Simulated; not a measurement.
**Be: forces and stress of a distorted cell**

System: elemental Be built from a rock-salt lattice with a pair of atoms on one site and then distorted, one atom being moved towards a neighbour.

All-electron LAPW; functional PBE; scalar relativity, no spin–orbit coupling, point nucleus. Occupations are Fermi–Dirac at 0.15 eV on a coarse k-mesh, 3×3×3 Γ-centred; the results hold for that mesh. In metals such a mesh can move stress, forces and moments by their own size. The run is spin-unpolarised. Labels count atoms in the order given.

```xyz
3
Lattice="-2.6093 -0.0602 2.5180 -0.0015 2.4276 2.4562 -2.6529 2.5329 -0.1038" Properties=species:S:1:pos:R:3 pbc="T T T"
Be   -3.4893    2.7357    1.6798
Be   -5.5879    4.2826    3.6219
Be   -6.7537    5.5228    4.7972
```

(1) Predict the output of the run.

## Be: forces and stress of a distorted cell

Cell: elemental Be in the fcc lattice (four-atom cell), strained and with atoms displaced, one atom being moved towards a neighbour.

Level of theory: development build, DFT, PBE, all-electron PAW datasets generated for the cell (no frozen core), scalar-relativistic valence, Dirac core shells, point nucleus. Brillouin zone: 3×3×3 Γ-centred, Fermi–Dirac smearing of 0.15 eV; a denser mesh would shift the values. In metals such a mesh can move stress, forces and moments by their own size. The run is spin-unpolarised.

```
Be
1.0
     3.12381   -0.11385    0.03894
    -0.11385    3.12003    0.08884
     0.03894    0.08884    3.34872
Be
4
Cartesian
  1.2183 -0.3885 1.2450
  1.0661 1.6960 2.9914
  3.1189 0.0997 2.9163
  3.2344 1.6396 1.3316
```

(2) What forces and pressure does this calculation give?

# Be, all-electron reference calculation

This is elemental Be built from the hexagonal diamond structure and then distorted, expanded.

All-electron LAPW; functional PBE; scalar relativity, no spin–orbit coupling, point nuclei. Brillouin zone: 3×3×1 Γ-centred, Fermi–Dirac smearing of 0.15 eV; a denser mesh would shift the values. For a metal, stress, forces and moments on so few k-points can be far from the converged ones. No spin polarisation.

Lattice vectors (Å):
```
 3.6200 -0.2375 -0.1020
-2.0157  3.3612  0.0120
-0.1666 -0.0736  5.9431
```

```
atom       x       y  z (fractional)
 Be1  0.2605  0.4906          0.1235
 Be2  0.6285  0.1694          0.6529
 Be3  0.2741  0.4714          0.4945
 Be4  0.6231  0.1413          0.0051
```

(3) What forces and pressure does this calculation give?

**Single point on Be**

This is elemental Be in the fcc lattice (four-atom cell), strained and with atoms displaced.

Method as above, mesh 3×3×3, Γ-centred. Spin-restricted.

```
CELL_PARAMETERS angstrom
3.30837 -0.04719 0.07582
-0.04719 3.31831 -0.08375
0.07582 -0.08375 3.33462
ATOMIC_POSITIONS crystal
Be 0.64641 0.21133 0.53559
Be 0.60397 0.68317 0.05521
Be 0.16307 0.18895 0.05976
Be 0.14614 0.69666 0.53608
```

```csv
atom,Fx (eV/Å),Fy (eV/Å),Fz (eV/Å)
Be1,-0.230,-0.371,0.213
Be2,1.007,0.361,-0.314
Be3,-0.553,-0.007,-0.245
Be4,-0.224,0.017,0.346
```

Stress (GPa; xx, yy, zz, yz, xz, xy; compression positive): -10.92, -11.21, -12.16, 5.82, -5.90, 3.25.

The all-electron free energy E − TS (its zero hangs on the relativistic scheme and nucleus) is -1606.742 eV and the pressure is -11.43 GPa. The largest force is 1.115 eV/Å.

Results:

(1) 
Forces in eV/Å:
```
Be1  -1.261 -3.314  1.932
Be2   2.624  2.103 -1.819
Be3  -1.364  1.211 -0.113
```

Stress (GPa; xx, yy, zz, yz, xz, xy; compression positive): -0.35, 12.23, -1.48, -4.97, 1.56, 5.65.

| Quantity | Value |
| --- | --- |
| All-electron free energy E − TS (its zero hangs on the relativistic scheme and nucleus) | -1203.110 eV |
| Pressure | 3.47 GPa |
| Largest force | 4.038 eV/Å |

(2) 
Forces in eV/Å:
```
Be1   8.557 10.118 -0.516
Be2   2.838  0.579  0.024
Be3  -1.790 -2.167  0.309
Be4  -9.606 -8.529  0.183
```

Stress xx yy zz yz xz xy in GPa, positive in compression: 31.35 50.68 15.19 -5.29 -4.75 53.90.

| Item | Value |
| --- | --- |
| Pressure | 32.41 GPa |
| Largest force | 13.261 eV/Å |

(3) 
| atom | Fx (eV/Å) | Fy (eV/Å) | Fz (eV/Å) |
| --- | --- | --- | --- |
| Be1 | 0.828 | 0.334 | 0.043 |
| Be2 | 0.242 | -0.031 | -0.117 |
| Be3 | -0.195 | 0.087 | -0.200 |
| Be4 | -0.875 | -0.390 | 0.274 |

Stress xx yy zz yz xz xy in GPa, positive in compression: -7.62 -8.56 -0.11 -0.38 1.04 1.36.

```
All-electron E − TS, for this scheme : -1601.262 eV
Pressure                             : -5.43 GPa
Largest force                        : 0.996 eV/Å
```
